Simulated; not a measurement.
# Structure optimisation: iron, beta-Sn type

All numbers below come from DFT, BLYP, plane waves (420 eV) with PAW, scalar-relativistic. The PAW files were generated under PBE, with cores re-solved for the functional.

k-point mesh 14×14×10, Fermi-Dirac smearing 0.05 eV, starting moments 2.50 ×2 μB. Cell and atoms relax.

Starting structure:

```yaml
crystal:
  lattice:
    - [-2.245591907, 2.245591907, 1.2260931812]
    - [2.245591907, -2.245591907, 1.2260931812]
    - [2.245591907, 2.245591907, -1.2260931812]
  atoms:
    - { symbol: Fe, position: [0.0, 0.0, 0.0], spin: 2.5 }
    - { symbol: Fe, position: [0.75, 0.25, 0.5], spin: 2.5 }
hamiltonian:
  xc: blyp
  pseudopotentials:
    kind: paw
    paw:
      Fe: "pseudopotentials/Fe.paw"
basis:
  ecutwfc: 420
  fft_grid_basis: typed
kpoints:
  mp_grid: { grid: [14, 14, 10], shift: [0, 0, 0] }
magnetization:
  spin_polarized: true
scf:
  occupations: { method: fermi_dirac, width: 0.05 }
relax:
  max_steps: 60
  f_tol: 0.01
  cell: {}
```

Task: What cell does the relaxation end in?

Result: C2/c (spin ignored) with a = 2.487 Å, b = 8.660 Å, c = 2.620 Å, β = 117.88°; 12.47 Å³ per atom against 12.37 at the start (0.9 %).

The cell has left the beta-Sn structure type; it ends in C2/c.

Task: How much energy does the relaxation gain?

Result: 345.5 meV per atom.

The k-point mesh keeps fewer symmetry operations than the starting structure has, so the cell can leave it.

Task: Which magnetic state does it end in?

Result: ferromagnetic, net 2.54 μB per atom; moments 2.58 ×2 μB.

Run time: the BLYP relaxation behind this (2 atoms in its input) needed 8.6 min on 2 threads (processor not recorded). The program was a development build.
